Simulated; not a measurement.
The computed numbers are results of PBEsol, scalar-relativistic (no spin polarisation) in a plane-wave PAW code at 420 eV, Γ-centred 10×10×10 mesh, 0.05 eV Gaussian smearing. The datasets are the program's generated set soft_2.

A crystal of composition XH2, relaxed at this level of theory, gives this pattern between 10° and 80°.

Cu Kα1 powder pattern (kinematic, no thermal factors).
2θ (°) (relative intensity): 27.59 (100), 31.96 (48), 45.83 (39), 54.33 (45), 56.96 (13), 66.82 (6), 73.75 (18), 76.00 (16)

Problem. Which lattice and cell does the pattern come from?

Solution. Cubic, space group Fm-3m (No. 225), a = 5.595 Å, b = 5.595 Å, c = 5.595 Å, α = 90.00°, β = 90.00°, γ = 90.00°. The line positions fix the lattice at most, not the space group, and lines under 1 % of the strongest aren't listed; this is the group of the computed cell.

A compound XH2 has these computed properties.

```
Band gap                                              : zero (metallic)
Density of states at the Fermi level                  : 0.32 states/(eV·atom)
f electrons (orthogonalised atomic orbitals)          : X 0.18
Formation energy from the elements (0 K, uncorrected) : -0.67 eV/atom
Bulk modulus (Birch–Murnaghan)                        : 67 GPa
Pressure derivative B0′                               : 3.5
```

Sites: X on 4a, H on 8c.

Problem. Which element is X?
A. La
B. Ce
C. Cs
D. Pr

Solution. A. X is La, so the compound is LaH2.

The start was a prototype's sites filled with these elements; the Crystallography Open Database holds the compound in this structure.

For elements this heavy, spin–orbit coupling would shift levels and gaps; it isn't included here. The cell is a metal with an odd number of electrons, and spin polarisation wasn't tried.

Run times: 5 of the runs behind this (PBEsol single point; inputs of 3 atoms) took 1.1 to 3.4 s of wall time each (median 1.1 s), on 4 threads (processor not recorded). The program was a development build.
